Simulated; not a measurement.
CdBrCl: a layer's gap in an electric field

A free-standing slab of CdBrCl, 3 atoms in a cell of 3.780 × 3.780 Å, 3.37 Å thick (1H type), built from a prototype, its stability not tested in these runs. The program: PBE+D3(BJ), PAW, 420 eV, 9×9×1 mesh. A field x is applied in the vacuum along the normal, positive from the Br side to the Cl side, atoms held; the gap is the least over mesh and band path.

```tsv
x (V/Å)	gap y (eV)
-0.20	2.488
0.10	2.556
0.20	2.577
0.35	?
```

Problem. Fit y = E0 + c1 x + c2 x² to the other rows, say what c1 and c2 tell, and predict the missing gap.

Solution. As many rows as coefficients, so the curve passes through them. y = 2.5342 + 0.22250 x − 0.041667 x². The linear term, 0.223 eV per V/Å, needs a layer whose two sides differ, so that the two edge states have their centres apart along the normal; the quadratic term, 5 meV at the largest field, is too small for rows at 1 meV to fix. At x = 0.35 the fit asked for gives 2.607 eV. The run gave 2.607 eV, the same to the digits shown. The form still works here, 37 % of the fitted range beyond its end.

Spin-orbit coupling is left out; it would lift a valence top of Br p states by 0.1 to 0.15 eV. Semilocal functionals give gaps under the measured ones; changes of the gap mostly carry over better.

Timing: 4 timed runs behind this (PBE+D3(BJ) single point; inputs of 3 atoms) needed 23 to 24 s of wall time each, on one thread (processor not recorded). The program was a development build.
